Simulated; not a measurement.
Input and command of a calculation (plane waves; scalar-relativistic PAW potentials unless the input names others):

```yaml
crystal:
  lattice:
    - [4.5731840785, 0.0, 0.0]
    - [-2.2865920392, 3.9604935881, 0.0]
    - [0.0, 0.0, 4.7846120405]
  atoms:
    - { symbol: V, position: [0.0, 0.0, 0.0], spin: 2.0 }
    - { symbol: Ge, position: [0.0, 0.0, 0.5] }
    - { symbol: Ge, position: [0.3333333333, 0.6666666667, 0.0] }
    - { symbol: Ge, position: [0.6666666667, 0.3333333333, 0.0] }
basis:
  ecutwfc: 420
kpoints:
  mp_grid: { grid: [12, 12, 10] }
hamiltonian:
  xc: pbe
scf:
  occupations: { method: gaussian, width: 0.1 }
  max_iter: 50
output:
  forces: true
  eigenvalues: true
  stress: true
```

```bash
dft run input.yaml --threads 1 --pin off --max-ram 2560MiB --backend cpu --events-out ev --progress --plain --runs-dir out
```

Problem. Will this input run?

Solution. The program refuses it, because of a moment without spin polarisation (crystal.atoms[0].spin: not typed → 2.0). Without that key it is accepted.

Abridged log:
```
Error: inconsistent input (magnetization.spin_polarized): false but per-atom `spin:`, `per_species`, `initial_magnetization`, `magnetic_field`, or `spin_locking` is set
```